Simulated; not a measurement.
# LaI2 (MoSi2 type): exact exchange against the cheap answer (a further series), part 2 of 3

Aim: see how the gap and pressure of LaI2 (MoSi2 type) move with the amount and range of exact exchange, and what each run costs.

DFT at several levels, plane waves, PAW. Earlier steps stand in the parts before.

### 3 HSE06 form (fraction 0.45, screening 0.5 Å⁻¹)

input.yaml reads:

```yaml
crystal:
  lattice:
    - [-1.9573229482, 1.9573229482, 7.011265169]
    - [1.9573229482, -1.9573229482, 7.011265169]
    - [1.9573229482, 1.9573229482, -7.011265169]
  atoms:
    - { symbol: La, position: [0.0, 0.0, 0.0] }
    - { symbol: I, position: [0.365510896, 0.365510896, 0.0] }
    - { symbol: I, position: [0.634489104, 0.634489104, 0.0] }
basis:
  ecutwfc: 420
  ecutrho_ratio: 4
kpoints:
  mp_grid: { grid: [6, 6, 6] }
hamiltonian:
  xc: { preset: hse06, exx: { coeff: 0.45, omega: 0.5 } }
scf:
  occupations: { method: gaussian, width: 0.05 }
  n_extra_bands: 10
output:
  forces: true
  stress: true
  eigenvalues: true
  populations: true
  hubbard: { sites: [{ species: La, l: f }] }
  dos: { projected: true, de: 0.02 }
```

Started as:

```bash
$ dft run input.yaml --threads 4 --pin off --max-ram 6144MiB --backend cpu --events-out ev --progress --plain --runs-dir out
```

Log:

```text
Warning: output.stress: scf.convergence.dr2_threshold = 1e-7 eV (the SCF's general default) is looser than the 3e-10 eV advised for a printed stress (1e-10 eV for each atom of the cell: 3). What an SCF threshold leaves in a stress goes as its square root, and in the free energy as the threshold itself, and one threshold admits the most on a small cell: of the crystals measured, under no hybrid functional and no lock of the moments, on runs that ended without the residual-converged pass, on stresses that held no estimate of that error, the worst erred by over 100 MPa in a component at 1e-7 eV an atom and by under 5 at 1e-10. Set scf.convergence.dr2_threshold to 3e-10 eV or tighter. The threshold is an SCF's pass mark: one that does not reach it within its budget of iterations ends unconverged, or closes short of it on a stop that the run arms, and scf.convergence.dr2_threshold's page says what that costs each kind of run
Warning: output.stress: scf.exx.energy_threshold = 1e-6 eV is looser than the 3e-8 eV advised for a stress under a hybrid functional (1e-8 eV for each atom of the cell: 3). Every SCF of the exchange loop can meet its threshold on dr2 while the loop round them stops early: no threshold on dr2 bounds what that leaves in the stress. Set scf.exx.energy_threshold to 3e-8 eV or tighter. The threshold is the loop's pass mark: a loop that does not reach it within its budget of cycles ends unconverged, and scf.exx.energy_threshold's page has the law
Warning: RAYON_NUM_THREADS=4 ignored (pool sized by the plan → 4); use --threads N
basis.fft_grid_basis auto: the FFT boxes are laid along the combinations [[1, 0, 1], [0, 1, 1], [0, 0, 1]] of the cell's own vectors, 3.915, 3.915 and 7.538 Å long. The dense box has 27×27×54 points. Along the cell's own vectors, as sized, it would have 54×54×54, 4.00 times as many. Of the 16 symmetry operations that the crystal satisfies within crystal.symmetry.tolerance (time reversal apart; of a slab, those that keep its plane) the dense box along the cell's own vectors carries 16, and the one as laid loses 12 of those. basis.fft_grid_basis: typed keeps the cell's own vectors: state it where this run's energies or levels are differenced outside the engine with another run's, or held beside a run that keeps those vectors.
La: projections on atomic orbitals take those of the free atom [Kr 4d10] 4f0 5s2 5p6 5d1 6s2, of charge +0.00 (hamiltonian.pseudopotentials.projection_atoms); the dataset's partial waves leave at most 1.9e-5 of an orbital's norm unspanned inside its sphere
scf.n_extra_bands = 10 over 23 filled bands (N_el = 45.0): the run solves 33 bands
Engine: dft, aarch64-unknown-linux-gnu
Pseudopotentials: kind: paw
Pseudopotential: La, paw, valence charge 11, recommended cutoff 420 eV (normal), La.paw
Pseudopotential: I, paw, valence charge 17, recommended cutoff 420 eV (normal), I.paw
Functional definition: unnamed
  parameter a_1 = 0.45
  parameter omega_1 = 0.5/angstrom
  exchange = pbe_x + (-a_1)*pbe_x_sr(omega_1) + a_1*exact_x_sr(omega_1)
  correlation = pbe_c
Crystal: 3 atoms, lattice volume = 107.444 Å³
Basis set: ecut = 420 eV, 2123 PW (Γ), FFT grids on a1+a3, a2+a3, a3, exchange–correlation on 54×54×108 points (8 copies of the dense FFT grid, shifted against one another)
Bands: 33, of which v1, the nominal top of the filled ones, is band 23 counted from 1 (22 counted from 0)
Symmetry: 16 space group operations
Space group: I4/mmm (ITA 139), of the structure as read, at distance tolerance 4.8e-5 Å
k-points: 30 of 216
Non-local potential: La, projectors of the file, l = 0: 3, l = 1: 2, l = 2: 2, l = 3: 3
Non-local potential: I, projectors of the file, l = 0: 2, l = 1: 2, l = 2: 2, l = 3: 2
PAW form: soft (Blöchl's): semilocal exchange-correlation on the pseudo side does not see the compensation charge
PAW frozen core: La, regenerated for the run's functional, and the local potential with it (the file was generated under x = pbe(κ = 0.804, μ = 0.2195149727645171), c = pbe(β = 0.06672455060314922))
PAW frozen core: I, regenerated for the run's functional, and the local potential with it (the file was generated under x = pbe(κ = 0.804, μ = 0.2195149727645171), c = pbe(β = 0.06672455060314922))
PAW one-centre angular grid: La, 590 points (default); XC on 96 Gauss nodes
PAW one-centre angular grid: I, 590 points (default); XC on 96 Gauss nodes
Initial density: superposition of atomic densities (neutral atoms: chi_scale 0, normalization atom), corrected by the library's trained network
Initial wavefunctions: pseudopotential atomic-orbital guess
Functional: x = pbe(κ = 0.804, μ = 0.2195149727645171), c = pbe(β = 0.06672455060314922), warm-up for x = pbe(κ = 0.804, μ = 0.2195149727645171) + 0.45 (exact − pbe) at short range (hse, ω = 0.5 Å⁻¹), c = pbe(β = 0.06672455060314922)
SCF iter   1: F=—  HF=-21280.148455 eV  |F-HF|=—  |Δ(HF+E_count)|=         —  Δρ=3.83e-3  dr2=6.07e-2  ethr=1.77e-3  ⟨swp⟩=5.6  Hψ=4044  notcnv=0
preconditioner: auto → Kerker (q_TF=auto, 2.360 Å⁻¹)  [metal: Δε(μ)=0.035 eV  Ē_g=7.761 eV  σ=0.050 eV  W_gap=0.36  n_scr=24 (ndim 8)  ℏωp=14.8 eV  f_vac=0.042  D(μ)=3.71/eV (n_scr^D=32)]
SCF iter   2: F=—  HF=-21280.143864 eV  |F-HF|=—  |Δ(HF+E_count)|=   4.59e-3  Δρ=2.52e-3  dr2=3.02e-2  ethr=1.35e-4  ⟨swp⟩=3.2  Hψ=2040  notcnv=0  defer=3
iter 3 solved again at ethr=2.84e-6 eV; its pass at ethr=6.72e-5 eV (dr2=1.28e-3 eV) is discarded
SCF iter   3: F=—  HF=-21280.139475 eV  |F-HF|=—  |Δ(HF+E_count)|=   4.39e-3  Δρ=6.99e-4  dr2=1.31e-3  ethr=2.84e-6  ⟨swp⟩=3.0  Hψ=4262  notcnv=0  defer=1
SCF iter   4: F=—  HF=-21280.139413 eV  |F-HF|=—  |Δ(HF+E_count)|=   6.13e-5  Δρ=2.80e-4  dr2=4.13e-4  ethr=2.84e-6  ⟨swp⟩=3.1  Hψ=1999  notcnv=0  defer=1
SCF iter   5: F=—  HF=-21280.139403 eV  |F-HF|=—  |Δ(HF+E_count)|=   1.00e-5  Δρ=1.33e-4  dr2=4.80e-5  ethr=9.18e-7  ⟨swp⟩=3.1  Hψ=1891  notcnv=0
SCF iter   6: F=—  HF=-21280.139418 eV  |F-HF|=—  |Δ(HF+E_count)|=   1.47e-5  Δρ=5.89e-5  dr2=6.64e-6  ethr=1.07e-7  ⟨swp⟩=3.8  Hψ=2270  notcnv=0
SCF iter   7: F=—  HF=-21280.139421 eV  |F-HF|=—  |Δ(HF+E_count)|=   3.01e-6  Δρ=1.97e-5  dr2=8.41e-7  ethr=1.47e-8  ⟨swp⟩=3.4  Hψ=2200  notcnv=0
SCF iter   8: F=—  HF=-21280.139422 eV  |F-HF|=—  |Δ(HF+E_count)|=   3.64e-7  Δρ=7.40e-6  dr2=9.93e-8  ethr=1.87e-9  ⟨swp⟩=3.7  Hψ=2068  notcnv=0
SCF iter   9: F=—  HF=-21280.139422 eV  |F-HF|=—  |Δ(HF+E_count)|=   4.10e-8  Δρ=2.80e-6  dr2=1.76e-8  ethr=2.21e-10  ⟨swp⟩=4.7  Hψ=2266  notcnv=0
[... 2 lines left out ...]
SCF 1 converged in 11 iterations: F = -21280.139422 eV  dr2 = 1.65e-10
Initial density: handed on by an earlier stage of this run
Initial wavefunctions: those handed on with the density
Functional: x = pbe(κ = 0.804, μ = 0.2195149727645171) + 0.45 (exact − pbe) at short range (hse, ω = 0.5 Å⁻¹), c = pbe(β = 0.06672455060314922)
Exchange kernel: α = 0.4500, screened, ω = 0.5000 Å⁻¹, Wigner–Seitz truncation, v(0) = 180.9513 eV·Å³, q-mesh 6×6×6, nearest image of the exchange supercell L = 23.49 Å, pair-density grid 27×27×48, without the augmentation charges, whose exchange is taken in its separable form by FFT convolution over the k-point mesh (the finest that the files' search goes to), smooth part of the exact exchange by density-matrix convolution
Frozen-core exchange: fock
[... 2 lines left out ...]
preconditioner: auto → Kerker (q_TF=auto, 2.360 Å⁻¹)  [metal: Δε(μ)=0.042 eV  Ē_g=8.250 eV  σ=0.050 eV  W_gap=0.43  n_scr=24 (ndim 8)  ℏωp=12.9 eV  f_vac=0.034  D(μ)=3.50/eV (n_scr^D=24)]
[... 7 lines left out ...]
SCF 2 stopped early in 8 iterations: F = -21304.947189 eV  dr2 = 5.64e-6
  Residual-converged pass: ⟨swp⟩=5.0  Hψ=3074  notcnv=0  max |occ|·‖R‖ = 6.6e-6 eV (tolerance 6.7e-6 eV)  dr2=5.10e-6  dr2_onsite=4.87e-8  max |Δocc| = 5.9e-8
hybrid outer 1: dexx = +1.807e-2 eV, tail = 1.42e-4 eV
Exchange kernel: α = 0.4500, screened, ω = 0.5000 Å⁻¹, Wigner–Seitz truncation, v(0) = 180.9513 eV·Å³, q-mesh 6×6×6, nearest image of the exchange supercell L = 23.49 Å, pair-density grid 27×27×48, without the augmentation charges, whose exchange is taken in its separable form by FFT convolution over the k-point mesh (the finest that the files' search goes to), smooth part of the exact exchange by density-matrix convolution
Frozen-core exchange: fock
[... 1 line left out ...]
preconditioner: auto → Kerker (q_TF=auto, 2.360 Å⁻¹)  [metal: Δε(μ)=0.038 eV  Ē_g=7.654 eV  σ=0.050 eV  W_gap=0.39  n_scr=24 (ndim 8)  ℏωp=12.9 eV  f_vac=0.039  D(μ)=3.61/eV (n_scr^D=32)]
[... 1 line left out ...]
SCF iter   3: F=—  HF=-21304.946108 eV  |F-HF|=—  |Δ(HF+E_count)|=   2.53e-6  Δρ=1.71e-5  dr2=6.01e-7  ethr=3.03e-9  ⟨swp⟩=6.0  Hψ=3442  notcnv=0
SCF iter   4: F=—  HF=-21304.946107 eV  |F-HF|=—  |Δ(HF+E_count)|=   1.81e-7  Δρ=4.79e-6  dr2=4.66e-8  ethr=1.22e-9  ⟨swp⟩=3.3  Hψ=1979  notcnv=0
SCF iter   5: F=—  HF=-21304.946108 eV  |F-HF|=—  |Δ(HF+E_count)|=   1.41e-7  Δρ=2.54e-6  dr2=1.07e-8  ethr=7.34e-11  ⟨swp⟩=6.8  Hψ=3667  notcnv=0  defer=17
SCF iter   6: F=—  HF=-21304.946108 eV  |F-HF|=—  |Δ(HF+E_count)|=   1.72e-9  Δρ=1.07e-6  dr2=2.38e-9  ethr=2.22e-11  ⟨swp⟩=3.2  Hψ=1930  notcnv=0
SCF iter   7: F=—  HF=-21304.946108 eV  |F-HF|=—  |Δ(HF+E_count)|=  2.91e-11  Δρ=2.07e-7  dr2=9.00e-10  ethr=3.74e-12  ⟨swp⟩=4.0  Hψ=2032  notcnv=0
SCF iter   8: F=—  HF=-21304.946108 eV  |F-HF|=—  |Δ(HF+E_count)|=   8.44e-9  Δρ=3.86e-7  dr2=3.77e-10  ethr=1.00e-12  ⟨swp⟩=5.0  Hψ=2778  notcnv=0
SCF iter   9: F=-21304.946108 eV  HF=-21304.946108 eV  |F-HF|=1.09e-11  |Δ(HF+E_count)|=  7.57e-10  Δρ=1.44e-7  dr2=2.83e-11  ethr=1.00e-12  ⟨swp⟩=5.1  Hψ=1974  notcnv=0
SCF 3 converged in 9 iterations: F = -21304.946108 eV  dr2 = 2.83e-11
  Residual-converged pass: ⟨swp⟩=3.8  Hψ=2400  notcnv=0  max |occ|·‖R‖ = 2.6e-7 eV (tolerance 2.7e-7 eV)  dr2=2.83e-11  dr2_onsite=6.80e-13  max |Δocc| = 8.6e-13
hybrid outer 2: dexx = +3.376e-6 eV, tail = 9.37e-8 eV, Δε = 5.02e-3 eV (about 2.02e-4 eV left of the loop's levels), ΔF = 2.44e-2 eV/Å (tail 6.12e-3)
Exchange kernel: α = 0.4500, screened, ω = 0.5000 Å⁻¹, Wigner–Seitz truncation, v(0) = 180.9513 eV·Å³, q-mesh 6×6×6, nearest image of the exchange supercell L = 23.49 Å, pair-density grid 27×27×48, without the augmentation charges, whose exchange is taken in its separable form by FFT convolution over the k-point mesh (the finest that the files' search goes to), smooth part of the exact exchange by density-matrix convolution
Frozen-core exchange: fock
SCF iter   1: F=—  HF=-21304.946108 eV  |F-HF|=—  |Δ(HF+E_count)|=         —  Δρ=1.63e-6  dr2=2.63e-9  ethr=1.04e-9  ⟨swp⟩=9.4  Hψ=3388  notcnv=0
preconditioner: auto → Kerker (q_TF=auto, 2.360 Å⁻¹)  [metal: Δε(μ)=0.038 eV  Ē_g=7.641 eV  σ=0.050 eV  W_gap=0.39  n_scr=24 (ndim 8)  ℏωp=12.9 eV  f_vac=0.039  D(μ)=3.61/eV (n_scr^D=32)]
SCF iter   2: F=—  HF=-21304.946108 eV  |F-HF|=—  |Δ(HF+E_count)|=  4.73e-10  Δρ=7.58e-7  dr2=7.62e-10  ethr=4.80e-12  ⟨swp⟩=4.0  Hψ=2280  notcnv=0
SCF iter   3: F=-21304.946108 eV  HF=-21304.946108 eV  |F-HF|=2.91e-11  |Δ(HF+E_count)|=   1.43e-9  Δρ=2.54e-7  dr2=7.51e-11  ethr=1.00e-12  ⟨swp⟩=4.9  Hψ=2261  notcnv=0
SCF 4 converged in 3 iterations: F = -21304.946108 eV  dr2 = 7.51e-11
  Residual-converged pass: ⟨swp⟩=4.0  Hψ=2431  notcnv=0  max |occ|·‖R‖ = 2.7e-7 eV (tolerance 2.7e-7 eV)  dr2=7.71e-11  dr2_onsite=2.01e-12  max |Δocc| = 2.0e-13
hybrid outer 3: dexx = +1.850e-9 eV, tail = 2.13e-10 eV, Δε = 8.00e-5 eV (about 7.80e-6 eV left of the loop's levels), ΔF = 2.13e-4 eV/Å (tail 1.29e-4)
hybrid SCF converged: 3 outer / 20 inner (+11 warm-up), last move |dexx| = 1.85e-9 eV, tail = 2.13e-10 eV
Stability not checked: this state was not tested for a lower state beside it, because the functional holds exact exchange (a hybrid, or Hartree-Fock), whose exchange loop this test does not read (fock_operator; see scf.lower_state_search)
Free energy (F): -21304.946108 eV
Frozen-core exchange: fock
Harris-Foulkes:  -21304.946108 eV  (|F-HF|=2.91e-11)
Internal energy: -21304.941599 eV  (E = F + TS)
E sigma→0 (E₀):  -21304.943853 eV
Entropy (-TS):   -0.004509 eV (-1.503 meV/atom)
Fermi energy:    10.154744 eV
--- Per-component energies (eV) ---
  E_band       = -869.640960
  E_kinetic    = 570.445955
  E_local      = -4167.318972  (includes V_loc(G=0)·N_el)
  E_nonlocal   = -90.145064
  E_hartree    = 2120.216259
  E_xc         = -289.678479
  E_vxc        = -288.569817  (∫ρ·V_xc dr)
  E_exx        = -179.206654  (= α·E_x^exact, valence–valence)
  E_paw        = -14999.836843  (= ΣΔE_a)
  E_vpaw       = -776.072099  (= ΣTr[D̂ρ^β])
  E_aug_tail   = 0.000024  (compensation charges beyond the density's cutoff)
  E_ewald      = -4267.767004
  E_core_change = -1.650822  (= ΣΔE_core)
  E_smearing   = -0.004509  (= −TS)
  E_closure    = 0.000001  (closes the sum)
  Σ components = -21304.946108   (vs F -21304.946108, Δ=0.00e0)
--- Forces (eV/Å), atoms counted from 1 ---
  atom   1  La     0.00000000     0.00000000     0.00000000
  atom   2  I      0.00000000    -0.00000000     0.08665879
  atom   3  I     -0.00000000     0.00000000    -0.08665879
  max |Σ_I F_I| component: 1.63e-19 eV/Å
--- Stress (GPa, compression-positive) ---
        1.017120       0.000000      -0.000000
        0.000000       1.017120       0.000000
       -0.000000      -0.000000       0.654886
  P = ⅓ Tr σ = 0.8964 GPa (8.964 kbar)
--- Band table (eV; the first three rows and the last of 30) ---
  k-point 0: bands = ["-40.5015", "-40.5013", "-40.5003", "-40.5003", "-40.4925", "-40.4925", "-40.4923", "-40.4923", "-40.4897", "-40.4876", "-27.4714", "-9.7563", "-9.0978", "-9.0978", "-6.2732", "-5.2292", "3.3636", "6.2098", "6.2098", "6.8516", "6.8516", "7.0441", "8.5699", "11.0934", "12.5554", "12.7411", "13.3379", "13.5776", "13.8629", "13.8629", "13.8834", "13.8834", "13.9891"]
  k-point 1: bands = ["-40.5017", "-40.5016", "-40.4994", "-40.4994", "-40.4927", "-40.4926", "-40.4925", "-40.4923", "-40.4894", "-40.4873", "-27.4452", "-9.6356", "-9.3715", "-9.2374", "-5.8457", "-5.2760", "3.8692", "5.3807", "5.5225", "6.0490", "6.0516", "6.8505", "9.9571", "11.2199", "12.5579", "12.7329", "13.2730", "13.6830", "13.8478", "13.8756", "13.9435", "14.1716", "14.2069"]
  k-point 2: bands = ["-40.5023", "-40.5022", "-40.4975", "-40.4975", "-40.4932", "-40.4928", "-40.4927", "-40.4924", "-40.4887", "-40.4866", "-27.3941", "-9.6180", "-9.5046", "-9.4451", "-5.4256", "-5.1829", "3.9169", "4.2149", "4.8929", "5.0907", "5.2452", "6.8416", "11.0880", "12.1342", "12.2130", "12.6318", "12.7385", "13.1730", "14.0662", "14.0865", "14.1794", "14.2636", "14.3120"]
  k-point 29: bands = ["-40.5014", "-40.5013", "-40.5004", "-40.5003", "-40.4929", "-40.4929", "-40.4919", "-40.4919", "-40.4897", "-40.4876", "-27.4714", "-9.7707", "-9.0979", "-9.0979", "-6.0067", "-5.5348", "4.4334", "5.3882", "6.4961", "6.4961", "6.5355", "6.5355", "8.5529", "10.6757", "12.8925", "13.3414", "13.8025", "13.8025", "13.9871", "14.0431", "14.1002", "14.1139", "14.1139"]
--- Löwdin populations: 3 sites ---
  site symbol       q [e]
     0     La     10.7338
     1      I     17.0830
     2      I     17.0830
  spilling = 0.002226 (of n_electrons = 45.000000)
--- Occupation matrices: 1 shell (Löwdin-built; ε = 2.00e-2, provisional) ---
  La0 f_4F: site group D4h (4/mmm)
  La0 f_4F -      Tr n = 0.0544  λ = 0.004 0.004 0.004 0.006 0.008 0.008 0.020  [7× z3 0.14 Eu(0.57)]
  Tr n, λ and their labels are of the run-group-symmetrised matrices; stabiliser: 32 of 32 elements of G0×{1,Θ} (closed), max defect 3.1e-17 at τ = 4.2e-3
```

Wall time 1.7 min (4 threads of Arm Neoverse V1, shared host); peak memory 4.6 GiB.

This gives: volume 35.815 Å³/atom, pressure 0.90 GPa, no gap.

Counts of states by energy window, in eV from the Fermi level:

| from | to | total | I 5p | La 5d | La 4f |
| --- | --- | --- | --- | --- | --- |
| -7 | -6 | 1.49 | 1.16 | 0.19 | 0.00 |
| -6 | -5 | 3.77 | 3.12 | 0.42 | 0.02 |
| -5 | -4 | 3.33 | 2.87 | 0.30 | 0.02 |
| -4 | -3 | 3.42 | 3.10 | 0.23 | 0.04 |
| -3 | -2 | 0.00 | 0.00 | 0.00 | 0.00 |
| -2 | -1 | 0.08 | 0.00 | 0.07 | 0.00 |
| -1 | 0 | 0.94 | 0.06 | 0.83 | 0.01 |
| 0 | 1 | 1.04 | 0.05 | 0.88 | 0.02 |
| 1 | 2 | 1.71 | 0.12 | 1.26 | 0.12 |
| 2 | 3 | 4.45 | 0.46 | 2.63 | 0.54 |

The projection uses the shells of the potentials' files: it has no valence p orbitals on La, so such weight is missing from the shares.

(Continued in part 3 of 3.)
